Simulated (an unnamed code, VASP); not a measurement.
**One calculation of SrTe, two programs**

Contents of POSCAR:

```
SrTe
1.0
    0.0000000000      3.4439532287      3.4439532287
    3.4439532287      0.0000000000      3.4439532287
    3.4439532287      3.4439532287      0.0000000000
Sr Te
1 1
Direct
    0.0000000000      0.0000000000      0.0000000000
    0.5000000000      0.5000000000      0.5000000000
```

The input INCAR.step1:

```
ALGO = Normal
EDIFF = 1E-5
ENCUT = 520
GGA = PE
ISIF = 2
ISMEAR = 0
LASPH = True
LREAL = False
LWAVE = True
NBANDS = 15
NELM = 60
PREC = Accurate
SIGMA = 0.01
```

File INCAR.step2:

```
ALGO = Normal
EDIFF = 1E-7
ENCUT = 520
GGA = PE
HFSCREEN = 0.2079
ISIF = 2
ISMEAR = 0
ISTART = 1
LASPH = True
LCHARG = True
LELF = True
LHFCALC = True
LREAL = False
LVHAR = True
LWAVE = False
NBANDS = 15
NELM = 60
PREC = Accurate
PRECFOCK = Normal
SIGMA = 0.01
```

The input KPOINTS:

```
k-points
0
Gamma
  4 4 4
```

Input for the unnamed code:

```yaml
crystal:
  lattice:
    - [0.0, 3.4439532287, 3.4439532287]
    - [3.4439532287, 0.0, 3.4439532287]
    - [3.4439532287, 3.4439532287, 0.0]
  atoms:
    - { symbol: Sr, position: [0.0, 0.0, 0.0] }
    - { symbol: Te, position: [0.5, 0.5, 0.5] }
kpoints:
  mp_grid: { grid: [4, 4, 4] }
  band_path:
    path:
      - [0.0, 0.0, 0.0]
      - [0.5, 0.0, 0.5]
      - [0.625, 0.25, 0.625]
      - [0.375, 0.375, 0.75]
      - [0.5, 0.5, 0.5]
      - [0.5, 0.25, 0.75]
    npoints: 1
hamiltonian:
  xc: hse06
scf:
  occupations: { method: fixed }
  n_extra_bands: 4
output:
  forces: true
  stress: true
  eigenvalues: true
```

Change from the starting cell: hydrostatic strain +2.7%.

Alike in both runs: task single point; functional HSE06; k mesh 4 × 4 × 4; no spin polarisation.

|  | VASP | unnamed code |
| --- | --- | --- |
| version | VASP 6.6.1 | unnamed code |
| potentials or method | VASP PAW PBE potentials, release 64 (Sr_sv, Te) | plane waves, PAW |
| plane-wave cutoff (eV) | 520 | 420 |
| occupations | gaussian, width 0.01 eV | fixed |
| valence electrons in the cell | 16 | 26 |

```tsv
	VASP	unnamed code	unnamed code less VASP
gap on the k mesh at the Fermi level (eV)	2.68	2.68	-0.003
pressure (GPa)	-2.4	-2.4	+0.02
```

The two sets of potentials don't hold the same shells in valence. The unnamed code warned: «stress_exchange_threshold_loose».

Caveats: the PAW data sets were made with another functional, which shifts forces and pressure a little (VASP); spin-orbit coupling is left out, which moves the levels of the heavy elements. A k mesh can miss the band edges.
